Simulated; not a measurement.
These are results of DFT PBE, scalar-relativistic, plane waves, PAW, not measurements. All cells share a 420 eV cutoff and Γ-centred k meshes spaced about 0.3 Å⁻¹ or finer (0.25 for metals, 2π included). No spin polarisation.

Relaxed structures of BaHfO3, with energies over the first row. Coordination counts O atoms around Ba and Hf (those within 1.25 times the shortest such distance or 1.15 times the sum of covalent radii, 1.27 where that leaves under three; a plus sign parts nearer from farther groups).

| # | form | sites | V (Å³/atom) | coordination | ΔE (meV/atom) |
| --- | --- | --- | --- | --- | --- |
| 1 | cubic perovskite type, Pm-3m | Ba 1b; Hf 1a; O 3d | 14.9 | Ba 12, Hf 6 | 0 |
| 2 | hexagonal perovskite (2H) type, P6_3/mmc | Ba 2d; Hf 2a; O 6h | 17.2 | Ba 6+6, Hf 6 | 349 |

A further structure, relaxed alike:

```
Ba Hf O
1.0
     3.52499    0.00000    0.00000
     0.00000    5.57286    0.00000
     0.00000    0.00000    7.43256
Ba Hf O
2 2 6
Cartesian
  0.0000 2.7864 0.9591
  1.7625 0.0000 6.4734
  0.0000 0.0000 3.0090
  1.7625 2.7864 4.4235
  0.0000 1.4203 4.6480
  0.0000 4.1526 4.6480
  1.7625 4.2067 2.7845
  1.7625 1.3661 2.7845
  0.0000 0.0000 0.9365
  1.7625 2.7864 6.4961
```

Problem. Place it among the others.

Solution. It falls between rows 1 and 2, 244 meV/atom above row 1, with space group Pmmn (No. 59) and 14.6 Å³/atom. Counting O atoms around Ba and Hf, this cell has Ba 8, Hf 7 and row 1 has Ba 12, Hf 6. Ba has 2 O at 2.59 Å, 6 O at 2.79–2.91 Å, 2 Hf at 3.46 Å, 2 Ba at 3.52 Å, 4 Ba at 3.81 Å and 2 Hf at 3.89 Å; Hf is surrounded by 7 O at 2.07–2.24 Å, 2 Ba at 3.46 Å, 6 Hf at 3.52–3.59 Å and 2 Ba at 3.89 Å; O on a site of symmetry m has 3 Hf at 2.17–2.24 Å, 2 O at 2.57 Å, 4 O at 2.73–2.90 Å and 2 Ba at 2.91 Å; O on a site of symmetry mm2 is surrounded by 1 Hf at 2.07 Å, 2 Ba at 2.59 Å and 2 Ba at 2.79 Å.

These runs have no spin–orbit coupling, which can matter for Hf. With atoms moved at random, row 1 came back. Row 2 and the further cell had no clear such test and can be saddle points.

Wall times, where recorded: PBE cell relaxation (3 runs, 5 to 10 atoms), 14 s to 2.1 min each on one thread; PBE phonon run, 3.2 min on 3 threads. They ran on Intel Xeon Platinum 8259CL (Skylake/Cascade Lake). Launch command of the longest: `dft run input.yaml --threads 3 --pin off --max-ram 7680MiB --backend cpu --events-out ev --progress --plain --runs-dir out`. Each time covers all that its run computed. The hosts were shared, and the program was a development build.
